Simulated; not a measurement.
input.yaml

```yaml
crystal:
  lattice:
    - [2.8424267278, 0.0, 0.0]
    - [-1.4212133639, 2.4616137547, 0.0]
    - [0.0, 0.0, 9.4015804724]
  atoms:
    - { symbol: Pd, position: [0.0, 0.0, 1.0], spin: 0.387 }
    - { symbol: Pd, position: [0.0, 0.0, 0.5], spin: 0.387 }
    - { symbol: Pd, position: [0.3333333333, 0.6666666667, 0.25], spin: 0.395 }
    - { symbol: Pd, position: [0.6666666667, 0.3333333333, 0.75], spin: 0.395 }
hamiltonian:
  xc: rpbe
  pseudopotentials:
    kind: paw
    paw:
      Pd: "pseudopotentials/Pd.paw"
basis:
  ecutwfc: 420
  fft_grid_basis: typed
kpoints:
  mp_grid: { grid: [14, 14, 4], shift: [0, 0, 0] }
magnetization:
  spin_polarized: true
scf:
  occupations: { method: fermi_dirac, width: 0.05 }
  lower_state_search: "off"
output:
  stress: true
```

and its output:

```
Engine: dft, x86_64-unknown-linux-gnu
Pseudopotentials: kind: paw
Pseudopotential: Pd, paw, valence charge 18, recommended cutoff 420 eV (normal) 
Functional definition: RPBE
  parameter kappa = 0.804
  parameter beta = 0.06672455060314922
  exchange = rpbe_x(kappa = kappa, mu = beta*pi^2/3)
  correlation = pbe_c(beta = beta)
Crystal: 4 atoms, lattice volume = 65.782 Å³
Basis set: ecut = 420 eV, 1303 PW (Γ)
Bands: 45, of which v1, the nominal top of the filled ones, is band 36 counted from 1 (35 counted from 0)
Symmetry: 24 space group operations
Space group: P63/mmc (ITA 194), of the structure as read, at distance tolerance 4.0e-5 Å
Magnetic group: BNS 194.263 (UNI 1493), of the structure as read, at distance tolerance 4.0e-5 Å
k-points: 72 of 784
Non-local potential: Pd, projectors of the file, l = 0: 2, l = 1: 2, l = 2: 2, l = 3: 1
PAW form: soft (Blöchl's): semilocal exchange-correlation on the pseudo side does not see the compensation charge
PAW frozen core: Pd, regenerated for the run's functional, and the local potential with it (the file was generated under x = pbe(κ = 0.804, μ = 0.2195149727645171), c = pbe(β = 0.06672455060314922))
PAW one-centre angular grid: Pd, 590 points (default); XC on 64 Gauss nodes
Initial density: superposition of atomic densities (chi_scale 0.1, normalization cell)
Starting moments: Σ|m| = 1.564 μB on 4 of 4 sites
Initial wavefunctions: pseudopotential atomic-orbital guess
Functional: x = rpbe, c = pbe(β = 0.06672455060314922)
SCF iter   1: F=—  HF=-27925.512868 eV  |F-HF|=—  |Δ(HF+E_count)|=         —  Δρ=7.23e-2 (↑7.23e-2 ↓6.85e-2)  dr2=1.38e1  dr2_m=1.68e-2  M=1.362 μB ∫|m|=1.385 μB  β_m=0.30  ethr=3.10e-3  ⟨swp⟩=6.1  Hψ=24226  notcnv=0  defer=52
spin=Collinear: Kerker preconditioning applied to the charge; magnetization (m = ρ↑ − ρ↓) channel mixes plain (no charge-response kernel on spin).
SCF iter   2: F=—  HF=-27923.223511 eV  |F-HF|=—  |Δ(HF+E_count)|=    2.29e0  Δρ=4.05e-2 (↑3.99e-2 ↓4.05e-2)  dr2=4.53e0  dr2_m=6.94e-3  M=1.406 μB ∫|m|=1.444 μB  β_m=0.30  ethr=3.10e-3  ⟨swp⟩=2.0  Hψ=11064  notcnv=0  defer=315
SCF iter   3: F=—  HF=-27922.201571 eV  |F-HF|=—  |Δ(HF+E_count)|=    1.02e0  Δρ=1.56e-2 (↑1.26e-2 ↓1.56e-2)  dr2=2.20e-1  dr2_m=4.31e-3  M=1.425 μB ∫|m|=1.474 μB  β_m=1.00  ethr=3.10e-3  ⟨swp⟩=2.2  Hψ=10176  notcnv=0  defer=315
SCF iter   4: F=—  HF=-27922.227164 eV  |F-HF|=—  |Δ(HF+E_count)|=   2.56e-2  Δρ=4.92e-3 (↑3.68e-3 ↓4.92e-3)  dr2=4.06e-2  dr2_m=1.44e-3  M=1.474 μB ∫|m|=1.556 μB  β_m=1.00  ethr=3.05e-4  ⟨swp⟩=2.3  Hψ=12679  notcnv=0  defer=344
SCF iter   5: F=—  HF=-27922.234858 eV  |F-HF|=—  |Δ(HF+E_count)|=   7.69e-3  Δρ=2.10e-3 (↑2.10e-3 ↓2.07e-3)  dr2=3.61e-3  dr2_m=5.06e-4  M=1.510 μB ∫|m|=1.604 μB  β_m=1.00  ethr=5.64e-5  ⟨swp⟩=1.1  Hψ=6655  notcnv=0  defer=344
SCF iter   6: F=—  HF=-27922.236519 eV  |F-HF|=—  |Δ(HF+E_count)|=   1.66e-3  Δρ=1.65e-3 (↑1.65e-3 ↓1.49e-3)  dr2=2.17e-3  dr2_m=1.62e-4  M=1.532 μB ∫|m|=1.633 μB  β_m=1.00  ethr=5.01e-6  ⟨swp⟩=2.0  Hψ=8938  notcnv=0  defer=344
SCF iter   7: F=—  HF=-27922.238711 eV  |F-HF|=—  |Δ(HF+E_count)|=   2.19e-3  Δρ=5.96e-4 (↑3.94e-4 ↓5.96e-4)  dr2=3.25e-4  dr2_m=7.46e-5  M=1.549 μB ∫|m|=1.654 μB  β_m=0.30  ethr=3.02e-6  ⟨swp⟩=2.1  Hψ=10163  notcnv=0  defer=344
Mixer restart at iter 7: flushing history
spin-set hold released at iteration 7 (site moments contracting): the magnetisation degrees of freedom join the quasi-Newton model from the next iteration; the mixer history was flushed
SCF iter   8: F=—  HF=-27922.239097 eV  |F-HF|=—  |Δ(HF+E_count)|=   3.86e-4  Δρ=5.47e-4 (↑3.59e-4 ↓5.47e-4)  dr2=1.03e-4  dr2_m=9.46e-5  M=1.556 μB ∫|m|=1.662 μB  β_m=0.64  ethr=4.52e-7  ⟨swp⟩=1.0  Hψ=6136  notcnv=0  defer=344
SCF iter   9: F=—  HF=-27922.239548 eV  |F-HF|=—  |Δ(HF+E_count)|=   4.51e-4  Δρ=5.74e-4 (↑4.35e-4 ↓5.74e-4)  dr2=3.78e-4  dr2_m=1.01e-4  M=1.572 μB ∫|m|=1.681 μB  β_m=0.80  ethr=1.44e-7  ⟨swp⟩=2.1  Hψ=9168  notcnv=0  defer=344
SCF iter  10: F=—  HF=-27922.239645 eV  |F-HF|=—  |Δ(HF+E_count)|=   9.78e-5  Δρ=2.59e-4 (↑2.59e-4 ↓2.28e-4)  dr2=1.87e-5  dr2_m=3.31e-5  M=1.588 μB ∫|m|=1.701 μB  β_m=0.90  ethr=1.44e-7  ⟨swp⟩=2.0  Hψ=9100  notcnv=0  defer=344
SCF iter  11: F=—  HF=-27922.239664 eV  |F-HF|=—  |Δ(HF+E_count)|=   1.88e-5  Δρ=8.69e-5 (↑2.40e-5 ↓8.69e-5)  dr2=5.96e-6  dr2_m=8.90e-7  M=1.597 μB ∫|m|=1.713 μB  β_m=0.74  ethr=2.59e-8  ⟨swp⟩=2.5  Hψ=11138  notcnv=0  defer=344
SCF iter  12: F=—  HF=-27922.239663 eV  |F-HF|=—  |Δ(HF+E_count)|=   1.04e-6  Δρ=1.33e-5 (↑6.20e-6 ↓1.33e-5)  dr2=1.19e-7  dr2_m=2.96e-8  M=1.599 μB ∫|m|=1.715 μB  β_m=0.87  ethr=8.28e-9  ⟨swp⟩=2.3  Hψ=10448  notcnv=0  defer=344
iter 13 did not close the SCF: its close was put off for a magnetic moment that had not settled (scf_convergence_deferred on its scf_iter line)
SCF iter  13: F=-27922.239663 eV  HF=-27922.239663 eV  |F-HF|=4.62e-9  |Δ(HF+E_count)|=   9.82e-8  Δρ=4.88e-6 (↑2.95e-6 ↓4.88e-6)  dr2=2.47e-8  dr2_m=3.25e-9  M=1.599 μB ∫|m|=1.715 μB  β_m=0.94  ethr=1.39e-10  ⟨swp⟩=3.1  Hψ=17287  notcnv=0
SCF iter  14: F=-27922.239663 eV  HF=-27922.239663 eV  |F-HF|=1.18e-9  |Δ(HF+E_count)|=   1.35e-8  Δρ=9.31e-7 (↑6.95e-7 ↓9.31e-7)  dr2=1.96e-9  dr2_m=8.59e-11  M=1.599 μB ∫|m|=1.716 μB  ethr=3.43e-11  ⟨swp⟩=1.7  Hψ=16601  notcnv=0
SCF 1 converged in 14 iterations: F = -27922.239663 eV  dr2 = 1.96e-9
SCF converged after 14 iterations
Magnetization: 1.5991 μB (36.7996 up, 35.2004 down)
Absolute magnetization: 1.7156 μB (∫|ρ↑−ρ↓|, with the PAW one-centre terms)
Spin contamination: 0.0062 ħ² per cell (⟨S²⟩ above its minimum at these occupations)
Per-site moments (μB) at R_I (Å): [(0.4068722067953764, 1.1725010252244839), (0.40687220679537633, 1.1725010252244839), (0.4190473473284924, 1.1725010252244839), (0.4190473473284925, 1.1725010252244839)]
Free energy (F): -27922.239663 eV
Harris-Foulkes:  -27922.239663 eV  (|F-HF|=1.18e-9)
Internal energy: -27922.178509 eV  (E = F + TS)
E sigma→0 (E₀):  -27922.209086 eV
Entropy (-TS):   -0.061155 eV (-15.289 meV/atom)
Fermi energy:    17.230401 eV
--- Per-component energies (eV) ---
  E_band       = -707.915866
  E_kinetic    = 2048.415493
  E_local      = -7605.258123  (includes V_loc(G=0)·N_el)
  E_nonlocal   = 866.690523
  E_hartree    = 3069.870403
  E_xc         = -672.215685
  E_vxc        = -841.566846  (∫ρ·V_xc dr)
  E_paw        = -15031.848686  (= ΣΔE_a)
  E_vpaw       = -1315.936219  (= ΣTr[D̂ρ^β])
  E_aug_tail   = 0.000656  (compensation charges beyond the density's cutoff)
  E_ewald      = -10597.397724
  E_core_change = -0.435366  (= ΣΔE_core)
  E_smearing   = -0.061155  (= −TS)
  E_closure    = 0.000000  (closes the sum)
  Σ components = -27922.239663   (vs F -27922.239663, Δ=0.00e0)
--- Stress (GPa, compression-positive) ---
       -4.653500       0.000000       0.000000
       -0.000000      -4.653500       0.000000
        0.000000       0.000000      -5.388209
  P = ⅓ Tr σ = -4.8984 GPa (-48.984 kbar)
```

The RPBE equation of state behind this (4 atoms in its input) needed 16 s of wall time on 2 threads (processor not recorded). The program was a development build.
